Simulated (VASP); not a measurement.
Wanted: the native input for a VASP 6.6.1 run.

* Task: relaxation of cell and atoms
* Functional: PBE
* Potentials or basis: VASP PAW PBE potentials, release 64 (Zn, Sn_d, N)
* Cutoff: 520 eV
* k mesh: 4 × 4 × 4
* Occupations: gaussian, width 0.15 eV
* Spin: no spin polarisation
* Further INCAR settings: PREC = Normal; ALGO = Fast; EDIFF = 0.0001; IBRION = 2; EDIFFG = -0.08; NSW = 24; ISIF = 3

The structure of Zn2SnN2 lies in POSCAR:

```
Zn2SnN2
1.0
    0.0000000000      2.5482367700      5.5322054800
    2.5224086400      0.0000000000      5.5322054800
    2.5224086400      2.5482367700      0.0000000000
Zn Sn N
2 1 2
Direct
    0.7500000000      0.7500000000      0.7500000000
    0.2500000000      0.2500000000      0.2500000000
    0.0000000000      0.0000000000      0.0000000000
    0.3632000100      0.3632000100      0.6367999900
    0.6367999900      0.6367999900      0.3632000100
```

The cell was built by a generator and needn't be a form met in nature.

These files were run (other wordings do the same):

INCAR

```
SYSTEM = Zn2SnN2
ALGO = Fast
EDIFF = 1E-4
EDIFFG = -0.08
ENCUT = 520
GGA = PE
IBRION = 2
ISIF = 3
ISMEAR = 0
LASPH = .TRUE.
LCHARG = .FALSE.
LREAL = .FALSE.
LWAVE = .FALSE.
NELM = 60
NSW = 24
PREC = Normal
SIGMA = 0.15
```

KPOINTS

```
k-points
0
G
  4 4 4
  0 0 0
```

Potentials or basis: VASP PAW PBE potentials, release 64 (Zn, Sn_d, N).

Run with:

```bash
$ cat potpaw_PBE.64/Zn/POTCAR potpaw_PBE.64/Sn_d/POTCAR potpaw_PBE.64/N/POTCAR > POTCAR
$ mpirun -np 1 vasp_std > vasp.out
```

It gave:

* Relaxed volume: 14.12 Å³/atom
* Relaxed cell: a = 6.077 Å, b = 6.077 Å, c = 3.574 Å, α = 72.90°, β = 72.90°, γ = 34.20°
* Space group after relaxing (to 0.05 Å): I4/mmm (No. 139)
* Energy gained by relaxing: 18.1 meV/atom
* Ionic steps: 6
* Pressure after relaxing: 0.0 GPa
* Largest force after relaxing: 0.019 eV/Å
* Band gap on the k mesh: 0.20 eV, indirect (least direct gap 0.30 eV)

Caveat: the k mesh is coarse (spacing up to 0.46 Å⁻¹), so the values aren't converged; spin-orbit coupling is left out, which moves the levels of the heavy elements; the relaxation stopped at a loose force limit of 0.08 eV/Å, so its end isn't a converged minimum.

It took 43 s on 1 thread of Intel(R) Xeon(R) 6975P-C (Granite Rapids), on a shared host, peak memory 0.18 GiB.
